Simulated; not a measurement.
## Rb2NaFeF6: reading a single point

```yaml
crystal:
  lattice:
    - [0.00123, 4.21287, 4.21637]
    - [4.23224, -0.00179, 4.21940]
    - [4.20834, 4.19200, 0.02210]
  atoms:
    - { symbol: Fe, position: [0.00462, 0.97618, 0.02135] }
    - { symbol: F, position: [0.76912, 0.22583, 0.22733] }
    - { symbol: F, position: [0.22406, 0.78068, 0.22748] }
    - { symbol: F, position: [0.22836, 0.75622, 0.76209] }
    - { symbol: F, position: [0.78435, 0.21516, 0.76678] }
    - { symbol: F, position: [0.23118, 0.23621, 0.77622] }
    - { symbol: F, position: [0.76482, 0.78604, 0.21825] }
    - { symbol: Rb, position: [0.22595, 0.25643, 0.25364] }
    - { symbol: Rb, position: [0.75395, 0.75191, 0.74836] }
    - { symbol: Na, position: [0.50197, 0.49963, 0.50038] }
```

Single point with PBE, with U_eff = 4.66 eV on Fe d (all-electron-ortho-atomic projectors), collinear spin. Cutoff 420 eV, PAW datasets, 4×4×4 (shifted by 0.5, 0.5, 0 steps) k mesh, gaussian filling (width 0.0169 eV).

Magnetic state (reached from a saved solution, and it need not be the lowest): Fe1 up.

How large are the moments?

Fe1 +3.87 μB of spin moment in small spheres round the atoms, which read low; net size 5.00 μB a cell.

Is the cell too large or too small?

The pressure is 6.1 GPa (compression positive), so with the atoms held at these fractions the cell would first expand; the forces are large, so a full relaxation may end otherwise. The principal stresses 4.1, 6.5, 7.6 GPa differ, so its shape would change too.

Describe some of the short contacts.

Fe–F at 1.79 Å: least valence density 0.91 e/Å³ and ELF 0.17 there. F–Na at 2.19 Å: least valence density 0.17 e/Å³ and ELF 0.03 there, a closed-shell (ionic or weak) contact. Rb–F at 2.85 Å: least valence density 0.10 e/Å³ and ELF 0.04 there, a closed-shell (ionic or weak) contact. Both are smooth PAW fields, read partly inside the augmentation spheres.

Which orbitals make up the band edges?

Within 0.7 eV of the edges, the states project mainly on F p (87 %) below the gap and on Fe d (90 %) above it.

Where is the largest force?

The largest is on Fe1: 3.78 eV/Å, components (-0.54, -2.94, 2.32). It makes 138° with the line to a nearest neighbour, F3 at 1.79 Å, pointing away from it.

What is the band gap?

The gap on the k mesh is 3.56 eV; the mesh may miss the band edges, so the true gap of this level can be smaller.

Origin: a strained cell with displaced atoms, so it need not be a known compound. Caveats: an odd or shifted mesh can miss the band edges, so this level's true gap may be smaller; atoms or cell far from equilibrium; gaps of Fe, Co and Ni magnets come out low on these datasets.

Time and hardware: the run behind this (10 atoms in its input) needed 46 s (wall time) on 2 threads (processor not recorded). The program was a development build.
